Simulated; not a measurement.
Input

```yaml
crystal:
  lattice:
    - [2.6755884316, 0.0, 0.0]
    - [0.0, 2.6755884316, 0.0]
    - [0.0, 0.0, 2.6755884316]
  atoms:
    - { symbol: Zn, position: [0.0, 0.0, 0.0] }
hamiltonian:
  xc: rpbe
  pseudopotentials:
    kind: paw
    paw:
      Zn: "pseudopotentials/Zn.paw"
basis:
  ecutwfc: 420
  fft_grid_basis: typed
kpoints:
  mp_grid: { grid: [19, 19, 19], shift: [0, 0, 0] }
magnetization:
  spin_polarized: false
scf:
  occupations: { method: fermi_dirac, width: 0.1 }
```

Terminal output

```
Engine: dft, x86_64-unknown-linux-gnu
Pseudopotentials: kind: paw
Pseudopotential: Zn, paw, valence charge 12, recommended cutoff 420 eV (normal) 
Functional definition: RPBE
  parameter kappa = 0.804
  parameter beta = 0.06672455060314922
  exchange = rpbe_x(kappa = kappa, mu = beta*pi^2/3)
  correlation = pbe_c(beta = beta)
Crystal: 1 atoms, lattice volume = 19.154 Å³
Basis set: ecut = 420 eV, 365 PW (Γ)
Bands: 10, of which v1, the nominal top of the filled ones, is band 6 counted from 1 (5 counted from 0)
Symmetry: 48 space group operations
Space group: Pm-3m (ITA 221), of the structure as read, at distance tolerance 2.7e-5 Å
k-points: 220 of 6859
Non-local potential: Zn, projectors of the file, l = 0: 2, l = 1: 2, l = 2: 3, l = 3: 1
PAW form: soft (Blöchl's): semilocal exchange-correlation on the pseudo side does not see the compensation charge
PAW frozen core: Zn, regenerated for the run's functional, and the local potential with it (the file was generated under x = pbe(κ = 0.804, μ = 0.2195149727645171), c = pbe(β = 0.06672455060314922))
PAW one-centre angular grid: Zn, 590 points (default); XC on 64 Gauss nodes
Initial density: superposition of atomic densities (neutral atoms: chi_scale 0, normalization atom), corrected by the library's trained network
Initial wavefunctions: pseudopotential atomic-orbital guess
Functional: x = rpbe, c = pbe(β = 0.06672455060314922)
SCF iter   1: F=—  HF=-3324.242278 eV  |F-HF|=—  |Δ(HF+E_count)|=         —  Δρ=8.10e-3  dr2=6.35e-3  ethr=1.77e-3  ⟨swp⟩=5.2  Hψ=14132  notcnv=0
SCF iter   2: F=—  HF=-3324.241131 eV  |F-HF|=—  |Δ(HF+E_count)|=   1.15e-3  Δρ=1.88e-3  dr2=3.33e-4  ethr=5.30e-5  ⟨swp⟩=2.0  Hψ=5882  notcnv=0  defer=1
SCF iter   3: F=—  HF=-3324.240493 eV  |F-HF|=—  |Δ(HF+E_count)|=   6.38e-4  Δρ=5.49e-4  dr2=2.93e-5  ethr=2.78e-6  ⟨swp⟩=2.0  Hψ=3516  notcnv=0  defer=1
SCF iter   4: F=—  HF=-3324.240489 eV  |F-HF|=—  |Δ(HF+E_count)|=   3.98e-6  Δρ=2.62e-4  dr2=6.09e-6  ethr=2.44e-7  ⟨swp⟩=2.0  Hψ=3518  notcnv=0  defer=1
SCF iter   5: F=—  HF=-3324.240490 eV  |F-HF|=—  |Δ(HF+E_count)|=   7.89e-7  Δρ=1.01e-4  dr2=1.10e-6  ethr=5.07e-8  ⟨swp⟩=2.0  Hψ=3515  notcnv=0  defer=1
SCF iter   6: F=—  HF=-3324.240489 eV  |F-HF|=—  |Δ(HF+E_count)|=   2.36e-7  Δρ=4.57e-5  dr2=2.28e-7  ethr=9.14e-9  ⟨swp⟩=2.0  Hψ=3264  notcnv=0  defer=1
SCF iter   7: F=-3324.240489 eV  HF=-3324.240489 eV  |F-HF|=1.64e-8  |Δ(HF+E_count)|=   7.21e-8  Δρ=1.14e-5  dr2=1.42e-8  ethr=8.33e-10  ⟨swp⟩=2.9  Hψ=5094  notcnv=0
SCF 1 converged in 7 iterations: F = -3324.240489 eV  dr2 = 1.42e-8
SCF converged after 7 iterations
Free energy (F): -3324.240489 eV
Harris-Foulkes:  -3324.240489 eV  (|F-HF|=1.64e-8)
Internal energy: -3324.228735 eV  (E = F + TS)
E sigma→0 (E₀):  -3324.234612 eV
Entropy (-TS):   -0.011754 eV (-11.754 meV/atom)
Fermi energy:    7.925931 eV
--- Per-component energies (eV) ---
  E_band       = 17.340837
  E_kinetic    = 129.719144
  E_local      = -1715.106947  (includes V_loc(G=0)·N_el)
  E_nonlocal   = 610.884289
  E_hartree    = 717.223058
  E_xc         = -137.153194
  E_vxc        = -50.769208  (∫ρ·V_xc dr)
  E_paw        = -1830.284973  (= ΣΔE_a)
  E_vpaw       = -391.838621  (= ΣTr[D̂ρ^β])
  E_aug_tail   = -0.000356  (compensation charges beyond the density's cutoff)
  E_ewald      = -1099.435761
  E_core_change = -0.073995  (= ΣΔE_core)
  E_smearing   = -0.011754  (= −TS)
  E_closure    = -0.000000  (closes the sum)
  Σ components = -3324.240489   (vs F -3324.240489, Δ=0.00e0)
```

Run time: the run behind this needed 0.72 s (wall time) on 2 threads (processor not recorded). The program was a development build.
